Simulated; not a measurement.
A strain series on SrGeO3 in the cubic perovskite structure with HSE06; the unstrained cell is the r2SCAN minimum. No spin polarisation. The prototype was imposed, so other structures may be more stable.

Input of the unstrained run:
```yaml
crystal:
  lattice:
    - [3.8028195966, 0.0, 0.0]
    - [0.0, 3.8028195966, 0.0]
    - [0.0, 0.0, 3.8028195966]
  atoms:
    - { symbol: Sr, position: [0.0, 0.0, 0.0] }
    - { symbol: Ge, position: [0.5, 0.5, 0.5] }
    - { symbol: O, position: [0.5, 0.5, 0.0] }
    - { symbol: O, position: [0.5, 0.0, 0.5] }
    - { symbol: O, position: [0.0, 0.5, 0.5] }
kpoints:
  mp_grid: { grid: [4, 4, 4] }
  band_path:
    path: [[0.0, 0.0, 0.0], [0.0, 0.5, 0.0], [0.5, 0.5, 0.0], [0.5, 0.5, 0.5]]
    npoints: 1
hamiltonian:
  xc: hse06
scf:
  occupations: { method: fixed }
  n_extra_bands: 5
output:
  forces: true
  stress: true
  eigenvalues: true
```

Its main results, and the levels near the gap at the points of the path (eV from the Fermi energy, bands numbered from 0, names kept under strain):
```
Crystal: 5 atoms, lattice volume = 54.994 Å³
Basis set: ecut = 420 eV, 1045 PW (Γ)
Symmetry: 48 space group operations
Space group: Pm-3m (ITA 221)
k-points: 10 of 64
Free energy (F): -9547.983892 eV
Fermi energy:    9.609317 eV
--- Stress (GPa, compression-positive) ---
       -0.982693       0.000000       0.000000
        0.000000      -0.982693       0.000000
        0.000000       0.000000      -0.982693
  P = ⅓ Tr σ = -0.9827 GPa (-9.827 kbar)
```
```tsv
point	band_18	band_19	band_20	band_21	band_22	band_23
Γ	-0.723	-0.723	-0.723	2.014	7.406	7.406
X	-1.838	-1.400	-1.400	6.863	9.631	9.880
M	-1.972	-1.415	-0.095	9.864	10.393	10.628
R	0.000	0.000	0.000	7.975	7.975	7.975
```

Another run changes these blocks:
```yaml
crystal:
  lattice:
    - [3.7647914006, 0.0, 0.0]
    - [0.0, 3.8028195966, 0.0]
    - [0.0, 0.0, 3.8028195966]
  atoms:
    - { symbol: Sr, position: [0.0, 0.0, 0.0] }
    - { symbol: Ge, position: [0.5, 0.5, 0.5] }
    - { symbol: O, position: [0.5, 0.5, 0.0] }
    - { symbol: O, position: [0.5, 0.0, 0.5] }
    - { symbol: O, position: [0.0, 0.5, 0.5] }
```

```
Crystal: 5 atoms, lattice volume = 54.444 Å³
Basis set: ecut = 420 eV, 1037 PW (Γ)
Symmetry: 16 space group operations
Space group: P4/mmm (ITA 123)
k-points: 18 of 64
Free energy (F): -9547.981329 eV
Fermi energy:    9.767135 eV
--- Stress (GPa, compression-positive) ---
        2.446251       0.000000       0.000000
        0.000000       0.279452       0.000000
        0.000000       0.000000       0.279452
  P = ⅓ Tr σ = 1.0017 GPa (10.017 kbar)
```
```tsv
point	band_18	band_19	band_20	band_21	band_22	band_23
Γ	-0.740	-0.728	-0.728	2.152	7.355	7.462
X	-1.825	-1.434	-1.411	6.963	9.610	9.908
M	-1.951	-1.431	-0.094	10.039	10.452	10.709
R	-0.020	0.000	0.000	8.003	8.003	8.090
```

Question: Which strain is this, and what did it do?

Answer: Uniaxial -1.0 % along x, other directions held, atoms relaxed again. HSE06: the gap goes from 2.014 to 2.152 eV (+0.138 eV).

Another run changes these blocks:
```yaml
crystal:
  lattice:
    - [3.7838054986, 0.0, 0.0]
    - [0.0, 3.7838054986, 0.0]
    - [0.0, 0.0, 3.8173914357]
  atoms:
    - { symbol: Sr, position: [0.0, 0.0, 0.0] }
    - { symbol: Ge, position: [0.5, 0.5, 0.5] }
    - { symbol: O, position: [0.5, 0.5, 0.0] }
    - { symbol: O, position: [0.5, 0.0, 0.5] }
    - { symbol: O, position: [0.0, 0.5, 0.5] }
output:
  forces: true
  stress: true
  eigenvalues: true
  write_density: true
  write_potential: true
  elf: true
  volumetric_format: npy
```

```
Crystal: 5 atoms, lattice volume = 54.654 Å³
Basis set: ecut = 420 eV, 1037 PW (Γ)
Symmetry: 16 space group operations
Space group: P4/mmm (ITA 123)
k-points: 18 of 64
Free energy (F): -9547.982420 eV
Fermi energy:    9.714593 eV
--- Stress (GPa, compression-positive) ---
        0.843202       0.000000       0.000000
        0.000000       0.843202       0.000000
        0.000000       0.000000      -0.984263
  P = ⅓ Tr σ = 0.2340 GPa (2.340 kbar)
```
```tsv
point	band_18	band_19	band_20	band_21	band_22	band_23
Γ	-0.740	-0.740	-0.730	2.091	7.352	7.446
X	-1.879	-1.436	-1.414	6.964	9.686	9.923
M	-1.933	-1.437	-0.090	9.988	10.439	10.715
R	-0.018	-0.018	0.000	7.949	8.028	8.028
```

Question: Which strain is this, and what did it do?

Answer: Epitaxial -0.5 % in the xy plane, free normal strain +0.38 %, atoms relaxed again. HSE06: the gap goes from 2.014 to 2.091 eV (+0.077 eV).

Epitaxial +2.5 % in the xy plane, free normal strain -1.71 %. The input changes in these blocks:
```yaml
crystal:
  lattice:
    - [3.8978900865, 0.0, 0.0]
    - [0.0, 3.8978900865, 0.0]
    - [0.0, 0.0, 3.7379303699]
  atoms:
    - { symbol: Sr, position: [0.0, 0.0, 0.0] }
    - { symbol: Ge, position: [0.5, 0.5, 0.5] }
    - { symbol: O, position: [0.5, 0.5, 0.0] }
    - { symbol: O, position: [0.5, 0.0, 0.5] }
    - { symbol: O, position: [0.0, 0.5, 0.5] }
scf:
  occupations: { method: fermi_dirac, width: 0.02 }
  n_extra_bands: 5
```

```
Crystal: 5 atoms, lattice volume = 56.792 Å³
Basis set: ecut = 420 eV, 1125 PW (Γ)
Symmetry: 16 space group operations
Space group: P4/mmm (ITA 123)
k-points: 18 of 64
Free energy (F): -9547.901819 eV
Fermi energy:    9.950407 eV
--- Stress (GPa, compression-positive) ---
       -8.871703       0.000000       0.000000
        0.000000      -8.871703       0.000000
        0.000000       0.000000      -1.088267
  P = ⅓ Tr σ = -6.2772 GPa (-62.772 kbar)
```
```tsv
point	band_18	band_19	band_20	band_21	band_22	band_23
Γ	-1.552	-1.504	-1.504	0.778	6.351	6.781
X	-2.443	-2.171	-2.101	5.496	8.427	8.857
M	-3.031	-2.169	-0.982	8.368	9.320	9.328
R	-0.864	-0.796	-0.796	6.798	6.798	7.178
```

HSE06: the gap goes from 2.014 to 1.574 eV (-0.440 eV).

Another run changes these blocks:
```yaml
crystal:
  lattice:
    - [3.8028195966, 0.0, 0.0]
    - [0.0, 3.8028195966, 0.0]
    - [0.0, 0.0, 3.6887350087]
  atoms:
    - { symbol: Sr, position: [0.0, 0.0, 0.0] }
    - { symbol: Ge, position: [0.5, 0.5, 0.5] }
    - { symbol: O, position: [0.5, 0.5, 0.0] }
    - { symbol: O, position: [0.5, 0.0, 0.5] }
    - { symbol: O, position: [0.0, 0.5, 0.5] }
```

```
Crystal: 5 atoms, lattice volume = 53.344 Å³
Basis set: ecut = 420 eV, 1037 PW (Γ)
Symmetry: 16 space group operations
Space group: P4/mmm (ITA 123)
k-points: 18 of 64
Free energy (F): -9547.938245 eV
Fermi energy:    10.091675 eV
--- Stress (GPa, compression-positive) ---
        3.029302       0.000000       0.000000
        0.000000       3.029302       0.000000
        0.000000       0.000000      10.410380
  P = ⅓ Tr σ = 5.4897 GPa (54.897 kbar)
```
```tsv
point	band_18	band_19	band_20	band_21	band_22	band_23
Γ	-0.770	-0.735	-0.735	2.447	7.249	7.585
X	-1.796	-1.497	-1.429	7.178	9.548	9.982
M	-2.234	-1.433	-0.185	10.168	10.486	10.488
R	-0.063	0.000	0.000	8.057	8.057	8.298
```

Question: Which strain is this, and what did it do?

Answer: Uniaxial -3.0 % along z, other directions held, atoms relaxed again. HSE06: the gap goes from 2.014 to 2.447 eV (+0.433 eV).

Spin-orbit coupling is left out.

The stress of a hybrid is loosely converged in these runs.

The meshes of the hybrids are coarse, so their gaps aren't converged to the digits shown.

Time and hardware: 5 timed runs behind this (HSE06 single point; inputs of 5 atoms) took 41 to 48 s of wall time each (median 45 s), on 4 threads of AMD EPYC (Zen 3). Launch command: `dft run input.yaml --threads 4 --pin off --max-ram 4608MiB --backend cpu --events-out ev --progress --plain --runs-dir out`. The hosts were shared, so the times are rough. The program was a development build.
